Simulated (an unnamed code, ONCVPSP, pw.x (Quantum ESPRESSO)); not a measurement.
# What a changed setting does to a pw.x run (diamond Si)

Potential: optimised norm-conserving Vanderbilt (ONCV), ONCVPSP 4.0.1.1 (patched build), LDA (Perdew-Wang 92); core [Ne], reference 3s2 3p2; waves: 3s: rc 1.60 bohr, ncon 5, nbas 9, qcut 3.2 1/bohr, 1 projector; 3p: rc 1.55 bohr, ncon 4, nbas 8, qcut 5.4 1/bohr, 2 projectors, debl 3.9 Ha; local part: polynomial inside 1.35 bohr (lpopt 5, dvloc0 -1 Ha); core correction: none.

The reference run (k-mesh 9³, cutoffs 100/400 Ry, Fermi–Dirac 0.01 Ry, mixing_beta 0.4, conv_thr 1e-9, no spin) gives -0.59 GPa at 19.694 Å³/atom, where all-electron LAPW gives -0.03 GPa. This run, with its own iteration cap, changes ecutrho/ecutwfc to 1.2, a wrong or extreme entry chosen on purpose.

```
&control
  calculation='scf', prefix='x', pseudo_dir='./', outdir='./tmp', tstress=.true., disk_io='none'
/
&system
  ibrav=0, nat=2, ntyp=1, ecutwfc=100, ecutrho=120, nbnd=11,
  occupations='smearing', smearing='fd', degauss=0.01
/
&electrons
  conv_thr=1e-09, mixing_beta=0.4, electron_maxstep=70
/
ATOMIC_SPECIES
Si 1.0 Si.UPF
CELL_PARAMETERS angstrom
  0.00000000 2.70050288 2.70050288
  2.70050288 0.00000000 2.70050288
  2.70050288 2.70050288 0.00000000
ATOMIC_POSITIONS crystal
Si 0.0000 0.0000 0.0000
Si 0.2500 0.2500 0.2500
K_POINTS automatic
9 9 9 0 0 0
```

```bash
pw.x < Si.scf.in > Si.scf.out
```

Q: How does the run end?

A: It converges in 7 iterations; the free energy moves by +0.0 meV/atom and the pressure by +0.00 GPa. Below 4 the density is truncated and F is no longer variational, so a small shift in one case is no licence.

```
Message from routine set_cutoff:
     ecutrho < 4*ecutwfc, are you sure?
     Message from routine setup:
     using ibrav=0 with symmetry is DISCOURAGED, use correct ibrav instead
     lattice parameter (alat)  =       7.2170  a.u.
     unit-cell volume          =     265.8034 (a.u.)^3
     number of electrons       =         8.00
     number of Kohn-Sham states=           11
     kinetic-energy cutoff     =     100.0000  Ry
     charge density cutoff     =     120.0000  Ry
     scf convergence threshold =      1.0E-09
     Exchange-correlation= SLA  PW   NOGX NOGC
     number of k points=    35  Fermi-Dirac smearing, width (Ry)=  0.0100
     iteration #  1     ecut=   100.00 Ry     beta= 0.40
     total energy              =     -15.87995760 Ry
     estimated scf accuracy    <       0.06083735 Ry
     iteration #  2     ecut=   100.00 Ry     beta= 0.40
     total energy              =     -15.87644626 Ry
     estimated scf accuracy    <       0.01571384 Ry
     iteration #  3     ecut=   100.00 Ry     beta= 0.40
     total energy              =     -15.87747762 Ry
     estimated scf accuracy    <       0.00030863 Ry
     iteration #  4     ecut=   100.00 Ry     beta= 0.40
     total energy              =     -15.87750472 Ry
     estimated scf accuracy    <       0.00000544 Ry
     iteration #  5     ecut=   100.00 Ry     beta= 0.40
     total energy              =     -15.87750720 Ry
     estimated scf accuracy    <       0.00000018 Ry
     iteration #  6     ecut=   100.00 Ry     beta= 0.40
     total energy              =     -15.87750728 Ry
     estimated scf accuracy    <       0.00000003 Ry
     iteration #  7     ecut=   100.00 Ry     beta= 0.40
     the Fermi energy is     6.4263 ev
!    total energy              =     -15.87750729 Ry
     estimated scf accuracy    <          2.2E-10 Ry
     smearing contrib. (-TS)   =      -0.00034433 Ry
     The total energy is F=E-TS. E is the sum of the following terms:
     one-electron contribution =       4.73482205 Ry
     hartree contribution      =       1.08031258 Ry
     xc contribution           =      -4.80317198 Ry
     ewald contribution        =     -16.88912560 Ry
     convergence has been achieved in   7 iterations
          total   stress  (Ry/bohr**3)                   (kbar)     P=       -5.94
     Message from routine punch:
     Nothing written, as per user request (disk_io='none')
```

The run took about 13 s on one core of a shared host (Neoverse-N1, 64 threads, 124 GiB, load 55).

The version of Quantum ESPRESSO was 7.5.
